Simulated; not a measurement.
Crystal: CrTe2.

```xyz
3
Lattice="1.9982 1.1537 6.0413 -1.9982 1.1537 6.0413 0.0000 -2.3073 6.0413" Properties=species:S:1:pos:R:3 pbc="T T T"
Cr    0.0000    0.0000    0.0000
Te    0.0000    0.0000    4.5673
Te    0.0000    0.0000   13.5568
```

The cell was built by a generator and needn't be a form met in nature.

Program: an electronic-structure code. Alike in all runs: task single point; potentials or basis built-in PAW; cell as given; k mesh 6 × 6 × 6; cutoff (eV) 420; smearing gaussian 0.05 eV.

Question: Order these runs on this cell by their pressure, lowest first.
A. level PBEsol+U; spin collinear, ferromagnetic start; U Cr d U = 8 eV; hubbard projectors ortho-atomic (the default); double counting fll (the default)
B. level PBE; spin collinear, program default start
C. level PBE+U; spin collinear, ferromagnetic start; U Cr d U = 7 eV; hubbard projectors ortho-atomic (the default); double counting fll (the default)

Answer: B (-1.7 GPa), A (3.3 GPa), C (5.3 GPa).

Caveats: a cell with one magnetic atom can't hold antiferromagnetic order, which such compounds often take; the magnetic or orbital state may not be the lowest (some runs); the U is typed as a test and isn't derived for this compound (some runs); the PAW data sets come from PBE, with cores solved anew for the run's functional, which leaves a small shift of forces and pressure (some runs).

Wall time of the runs with 3 atoms in the input: PBE single point, 6 s; PBE+U single point, 7.4 s; PBEsol+U single point, 9.4 s. They ran on 2 threads of Arm Neoverse V2. Launch command: `dft run input.yaml --threads 2 --pin off --max-ram 5632MiB --backend cpu --events-out ev --progress --plain --runs-dir out`. This isn't a like-for-like benchmark. The hosts were shared with other jobs. The program was a development build.
